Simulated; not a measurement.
All numbers below come from an electronic-structure code, DFT PBE, scalar-relativistic, plane waves, PAW. Settings: cutoff 420 eV, Γ-centred meshes spaced at most about 0.3 Å⁻¹, and about 0.25 Å⁻¹ or finer for metals (2π included), Gaussian smearing. No spin polarisation.

These are static total energies at zero pressure.

Task: Order these relaxed structures of WBr4Cl2 by energy, lowest first, with the energy over the lowest of them.
A.

```
W Br Cl
1.0
     6.17468   -6.56587    0.00000
     6.17468    6.56587    0.00000
     0.00000    0.00000    3.30941
W Br Cl
1 4 2
Direct
  0.00000 0.00000 0.00000
  0.81702 0.18298 0.00000
  0.15825 0.15825 0.50000
  0.84175 0.84175 0.50000
  0.18298 0.81702 0.00000
  0.50000 0.00000 0.50000
  0.00000 0.50000 0.50000
```

B.

```
W Br Cl
1.0
     5.35777   -6.18828    0.00000
     5.35777    6.18828    0.00000
     0.00000    0.00000    3.57645
W Br Cl
1 4 2
Cartesian
  0.0000 0.0000 0.0000
  1.8589 0.0000 1.7882
  5.3578 3.7473 0.0000
  8.8567 0.0000 1.7882
  5.3578 -3.7473 0.0000
  2.6789 3.0941 0.0000
  2.6789 -3.0941 0.0000
```

C.

```
W Br Cl
1.0
    -3.62007    3.62007    6.35606
     3.62007   -3.62007    6.35606
     3.62007    3.62007   -6.35606
W Br Cl
1 4 2
Direct
  0.00000 0.00000 0.00000
  0.28951 0.28951 0.36096
  0.71049 0.07145 0.00000
  0.92855 0.92855 0.63904
  0.07145 0.71049 0.00000
  0.75000 0.25000 0.50000
  0.25000 0.75000 0.50000
```

D.

```
W Br Cl
1.0
     6.95527    0.00000    0.00000
    -3.23329    6.17183    0.00000
    -3.20988   -2.21863    6.19345
W Br Cl
1 4 2
Cartesian
  -0.6347 -1.3045 6.0538
  4.6052 0.8436 1.2637
  -1.6371 5.2272 1.1655
  1.5448 2.5513 1.3967
  0.3297 0.5396 4.7207
  -2.9154 3.3381 4.6041
  -2.5328 -1.2549 4.7332
```

Result: D (0 meV/atom), C (386 meV/atom), B (453 meV/atom), A (478 meV/atom). Forms: D P1; C I-42m; B Cmmm; A Cmmm. Counting Br or Cl atoms around W (for each partner element, those within 1.25 times its shortest distance or 1.15 times the sum of covalent radii, where it is the nearest in units of that sum or under 1.3): D has W 6; C has W 4; B has W 6; A has W 6. All come from invented guesses.

For metals, differences of a few meV/atom aren't resolved. Weakly bound directions are ill-defined at this level, which has no dispersion term (P1, I-42m, Cmmm at 38.3 Å³/atom), and this can change margins and order among such cells. These runs have no spin–orbit coupling, which can matter for W. Cells relaxed within their symmetry can be saddle points. Some candidate types were left out of the draw beforehand, so a known form may be missing.
